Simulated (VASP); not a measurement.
# CdTe (F-43m) in VASP: further runs

CdTe is run at these levels: PBE; tasks: single point.

Program: VASP 6.6.1. These are calculated values, not measurements. Logs are shortened: lines on timing, memory, paths and dates and some standing lists are left out, and cuts for length are marked.

**Measured values to compare with.**

From a printed reference work, data compilation, for a bulk crystal of CdTe at 0 K: band gap 1.607 eV.

The runs below are set against these values where they give the same quantity.

### Step 1. The cell of the first run

Symmetry: F-43m, No. 216, cubic system. The conventional cell has a = 6.484 Å, b = 6.484 Å, c = 6.484 Å, α = 90.00°, β = 90.00°, γ = 90.00°. Cd (site symmetry -43m) has 4 Te at 2.81 Å within 3.7 Å. Within 3.7 Å of Te (site symmetry -43m) lie 4 Cd at 2.81 Å.

### Step 2. Single point, PBE (34.07 Å³/atom)

Contents of INCAR:

```
SYSTEM = CdTe
PREC = Accurate ; ENCUT = 500
EDIFF = 1E-6 ; ISMEAR = 0
SIGMA = 0.02 ; LREAL = .False.
LASPH = .True. ; NELM = 120
ALGO = Normal ; ISIF = 2
LWAVE = .False. ; LCHARG = .False.
GGA = PE ; NBANDS = 16
GGA_COMPAT = .False.
```

Contents of KPOINTS:

```
regular mesh
0
Gamma
  10 10 10
  0 0 0
```

Contents of POSCAR:

```
CdTe
1.0
    0.0000000000      3.2419449175      3.2419449175
    3.2419449175      0.0000000000      3.2419449175
    3.2419449175      3.2419449175      0.0000000000
Cd Te
1 1
Direct
    0.0000000000      0.0000000000      0.0000000000
    0.2500000000      0.2500000000      0.2500000000
```

Potentials or basis: VASP PAW PBE potentials, release 64 (Cd, Te).

On the command line:

```console
$ cat potpaw_PBE.64/Cd/POTCAR potpaw_PBE.64/Te/POTCAR > POTCAR
$ mpirun -np 1 vasp_std > vasp.out
```

OUTCAR:

```text
SYSTEM = CdTe
   PREC = Accurate
   ENCUT = 500
   EDIFF = 1E-6
   ISMEAR = 0
   LREAL = .False.
   LASPH = .True.
   NELM = 120
   ISIF = 2
   GGA = PE

 ion  position               nearest neighbor table
   1  0.000  0.000  0.000-   2 2.81   2 2.81   2 2.81   2 2.81
   2  0.250  0.250  0.250-   1 2.81   1 2.81   1 2.81   1 2.81

  LATTYP: Found a face centered cubic cell.
 ALAT       =     6.4838898350

  Lattice vectors:

 A1 = (   0.0000000000,   3.2419449175,   3.2419449175)
 A2 = (   3.2419449175,   0.0000000000,   3.2419449175)
 A3 = (   3.2419449175,   3.2419449175,   0.0000000000)

Analysis of symmetry for initial positions (statically):
=====================================================================
 Subroutine PRICEL returns:
 Original cell was already a primitive cell.

 Routine SETGRP: Setting up the symmetry group for a
 face centered cubic supercell.

 Subroutine GETGRP returns: Found 24 space group operations
 (whereof 24 operations were pure point group operations)
 out of a pool of 48 trial point group operations.

The static configuration has the point symmetry T_d .

Analysis of symmetry for dynamics (positions and initial velocities):
=====================================================================
 Subroutine PRICEL returns:
 Original cell was already a primitive cell.

 Routine SETGRP: Setting up the symmetry group for a
 face centered cubic supercell.

 Subroutine GETGRP returns: Found 24 space group operations
 (whereof 24 operations were pure point group operations)
 out of a pool of 48 trial point group operations.

The dynamic configuration has the point symmetry T_d .

 Subroutine INISYM returns: Found 24 space group operations
 (whereof 24 operations are pure point group operations),
 and found     1 'primitive' translations

----------------------------------------------------------------------------------------

                                     Primitive cell

  volume of cell :      68.1470

  direct lattice vectors                    reciprocal lattice vectors
     0.000000000  3.241944918  3.241944918    -0.154228407  0.154228407  0.154228407
     3.241944918  0.000000000  3.241944918     0.154228407 -0.154228407  0.154228407
     3.241944918  3.241944918  0.000000000     0.154228407  0.154228407 -0.154228407

  length of vectors
     4.584802471  4.584802471  4.584802471     0.267131437  0.267131437  0.267131437

  position of ions in fractional coordinates (direct lattice)
     0.000000000  0.000000000  0.000000000
     0.250000000  0.250000000  0.250000000

  ion indices of the primitive-cell ions
   primitive index   ion index
                 1           1
                 2           2

----------------------------------------------------------------------------------------

 KPOINTS: regular mesh

Automatic generation of k-mesh.
 Grid dimensions read from file:
 generate k-points for:   10   10   10

 Generating k-lattice:

  Cartesian coordinates                     Fractional coordinates (reciprocal lattice)
    -0.015422841  0.015422841  0.015422841     0.100000000  0.000000000  0.000000000
     0.015422841 -0.015422841  0.015422841     0.000000000  0.100000000  0.000000000
     0.015422841  0.015422841 -0.015422841     0.000000000  0.000000000  0.100000000

  Length of vectors
     0.026713144  0.026713144  0.026713144

  Shift w.r.t. Gamma in fractional coordinates (k-lattice)
     0.000000000  0.000000000  0.000000000

 Subroutine IBZKPT returns following result:
 ===========================================

 Found     47 irreducible k-points:

 Following reciprocal coordinates:
            Coordinates               Weight
  0.000000  0.000000  0.000000      1.000000
  0.100000  0.000000  0.000000      8.000000
  0.200000  0.000000  0.000000      8.000000
  0.300000  0.000000  0.000000      8.000000
  0.400000  0.000000  0.000000      8.000000
  0.500000  0.000000  0.000000      4.000000
[... 16 lines left out ...]
  0.300000  0.300000  0.000000      6.000000
  0.400000  0.300000  0.000000     24.000000
 [... further k-points ...]
   k-points           NKPTS =     47   k-points in BZ     NKDIM =     47   number of bands    NBANDS=     16
   number of dos      NEDOS =    301   number of ions     NIONS =      2
   total plane-waves  NPLWV =  46656
   dimension x,y,z NGX =    36 NGY =   36 NGZ =   36
   dimension x,y,z NGXF=    72 NGYF=   72 NGZF=   72
   ions per type =               1   1
   NGX,Y,Z   is equivalent  to a cutoff of  13.05, 13.05, 13.05 a.u.
   NGXF,Y,Z  is equivalent  to a cutoff of  26.11, 26.11, 26.11 a.u.
 SYSTEM =  CdTe
   PREC   = accura    normal or accurate (medium, high low for compatibility)
   ISTART =      0    job   : 0-new  1-cont  2-samecut
   ICHARG =      2    charge: 1-file 2-atom 10-const
   ISPIN  =      1    spin polarized calculation?
   LNONCOLLINEAR =      F non collinear calculations
   LSORBIT =      F    spin-orbit coupling
   LASPH  =      T    aspherical Exc in radial PAW
   ENCUT  =  500.0 eV  36.75 Ry    6.06 a.u.   8.36  8.36  8.36*2*pi/ulx,y,z
   NELM   =    120;   NELMIN=  2; NELMDL= -5     # of ELM steps
   EDIFF  = 0.1E-05   stopping-criterion for ELM
   LREAL  =      F    real-space projection
   EDIFFG = 0.1E-04   stopping-criterion for IOM
   NSW    =      0    number of steps for IOM
   IBRION =     -1    ionic relax: 0-MD 1-quasi-New 2-CG
   NFREE  =      0    steps in history (QN), initial steepest desc. (CG)
   ISIF   =      2    stress and relaxation
   ISYM   =      2    0-nonsym 1-usesym 2-fastsym
   POTIM  = 0.5000    time-step for ionic-motion
   TEBEG  =    0.0;   TEEND  =   0.0 temperature during run
   PSTRESS=    0.0 pullay stress
   NELECT =      18.0000    total number of electrons
   NUPDOWN=      -1.0000    fix difference up-down
   EMIN   =  10.00;   EMAX   =-10.00  energy-range for DOS
   EFERMI =   0.00;   METHOD = LEGACY
   ISMEAR =     0;   SIGMA  =   0.02  broadening in eV -4-tet -1-fermi 0-gaus
   EFERMI_NEDOS =   21; number of points for ismear=-14 and -15
   IALGO  =     38    algorithm
   IMIX   =      4    mixing-type and parameters
     AMIX     =   0.40;   BMIX     =  1.00
     AMIX_MAG =   1.60;   BMIX_MAG =  1.00
  volume/ion in A,a.u.               =      34.07       229.94
  Fermi-wavevector in a.u.,A,eV,Ry     =   1.050389  1.984947 15.011531  1.103316
  Thomas-Fermi vector in A             =   2.185390
   LORBIT       =      0    0 simple, 1 ext, 2 COOP (PROOUT), +10 PAW based schemes
   GGA     = PE    functional components
   LHFCALC =     F    Hartree Fock is set to
   AEXX    =    0.0000 exact exchange contribution
   IVDW    =     0    specifies the selected vdW correction
   LEPSILON=     F    determine dielectric tensor
   LRPA    =     F    only Hartree local field effects (RPA)
 non-spin polarized calculation
 Gauss-broadening in eV      SIGMA  =   0.02
  energy-cutoff  :      500.00
  volume of cell :       68.15
 maximum number of plane-waves:      1759
 NGX is ok and might be reduce to    36

 number of electron      17.9999997 magnetization

 Free energy of the ion-electron system (eV)
  ---------------------------------------------------
  ext. energy  EPLUGINS =         0.00000000
  ---------------------------------------------------
  free energy    TOTEN  =        -4.77765830 eV

  energy without entropy =       -4.77765830  energy(sigma->0) =       -4.77765830

 E-fermi :   2.4750     XC(G=0):  -8.5792

 val. band max:        2.3334674188   @ k =   0.0000   0.0000   0.0000
 cond. band min:       3.1014453896   @ k =   0.0000   0.0000   0.0000
 fundamental gap:      0.7679779708
 Fermi energy:         2.4749899432

 k-point     1 :       0.0000    0.0000    0.0000
  band No.  band energies     occupation
      1      -8.8322      2.00000
      2      -5.9463      2.00000
      3      -5.9463      2.00000
      4      -5.9463      2.00000
      5      -5.6867      2.00000
      6      -5.6867      2.00000
[... 8 lines left out ...]
     15      11.6896      0.00000
     16      11.6896      0.00000

 k-point     2 :       0.1000    0.0000    0.0000
  band No.  band energies     occupation
      1      -8.7944      2.00000
      2      -5.9390      2.00000
      3      -5.9390      2.00000
      4      -5.9176      2.00000
      5      -5.6873      2.00000
      6      -5.6873      2.00000
[... 8 lines left out ...]
     15      11.1256      0.00000
     16      11.1256      0.00000

 k-point     3 :       0.2000    0.0000    0.0000
  band No.  band energies     occupation
      1      -8.6948      2.00000
      2      -5.9210      2.00000
      3      -5.9210      2.00000
      4      -5.8235      2.00000
      5      -5.6878      2.00000
      6      -5.6878      2.00000
[... 8 lines left out ...]
     15      10.7440      0.00000
     16      10.7860      0.00000

 k-point     4 :       0.3000    0.0000    0.0000
  band No.  band energies     occupation
      1      -8.5720      2.00000
      2      -5.9012      2.00000
      3      -5.9012      2.00000
      4      -5.6854      2.00000
      5      -5.6854      2.00000
      6      -5.6540      2.00000
[... 8 lines left out ...]
     15      10.9907      0.00000
     16      10.9907      0.00000
[... 324 lines left out ...]
 k-point    22 :      -0.2000    0.2000    0.0000
  band No.  band energies     occupation
      1      -8.5309      2.00000
      2      -5.8914      2.00000
      3      -5.8794      2.00000
      4      -5.6996      2.00000
      5      -5.6969      2.00000
      6      -5.5889      2.00000
[... 8 lines left out ...]
     15      11.9147      0.00000
     16      12.5937      0.00000

 k-point    23 :       0.3000    0.3000    0.0000
  band No.  band energies     occupation
      1      -8.4890      2.00000
      2      -5.8438      2.00000
      3      -5.8438      2.00000
      4      -5.7753      2.00000
      5      -5.6667      2.00000
      6      -5.5712      2.00000
[... 8 lines left out ...]
     15      12.4342      0.00000
     16      13.8437      0.00000

 k-point    24 :       0.4000    0.3000    0.0000
  band No.  band energies     occupation
      1      -8.4136      2.00000
      2      -5.8323      2.00000
      3      -5.8235      2.00000
      4      -5.7638      2.00000
      5      -5.6640      2.00000
      6      -5.4276      2.00000
[... 8 lines left out ...]
     15      12.8393      0.00000
     16      14.0305      0.00000

 [... further k-points ...]
[... 5 lines left out ...]
  --------------------------------------------------------------------------------------
  -------------------------------------------------------------------------------------
  Total        1.1244240      1.1244240      1.1244240     -0.0000000      0.0000000      0.0000000
  in kB       26.4358818     26.4358818     26.4358818     -0.0000000      0.0000000      0.0000000
  external PRESSURE =      26.4358818 kB  Pullay stress =       0.0000000 kB

 VOLUME and BASIS-vectors are now :
 -----------------------------------------------------------------------------
  energy-cutoff  :      500.00
  volume of cell :       68.15
      direct lattice vectors                 reciprocal lattice vectors
     0.000000000  3.241944918  3.241944918    -0.154228407  0.154228407  0.154228407
     3.241944918  0.000000000  3.241944918     0.154228407 -0.154228407  0.154228407
     3.241944918  3.241944918  0.000000000     0.154228407  0.154228407 -0.154228407

 POSITION                                       TOTAL-FORCE (eV/Angst)
 -----------------------------------------------------------------------------------
      0.00000      0.00000      0.00000        -0.000000     -0.000000     -0.000000
      1.62097      1.62097      1.62097         0.000000      0.000000      0.000000
 -----------------------------------------------------------------------------------
    total drift:                                0.000000      0.000000      0.000000

  FREE ENERGIE OF THE ION-ELECTRON SYSTEM (eV)
  ---------------------------------------------------
  free  energy   TOTEN  =        -4.7776582972 eV

  energy  without entropy=       -4.7776582972  energy(sigma->0) =       -4.77765830
```

Wall time 24 s (1 thread of Intel Xeon (Emerald Rapids), shared host); peak memory 0.23 GiB.

What came out:

```
Free energy            : -4.7777 eV
Pressure               : 2.6 GPa
Band gap on the k mesh : 0.77 eV
```

Caveat: semilocal functionals underestimate gaps, and a narrow one can read as zero; spin-orbit coupling is left out, which moves the levels of the heavy elements.

(Continued in part 2 of 2.)
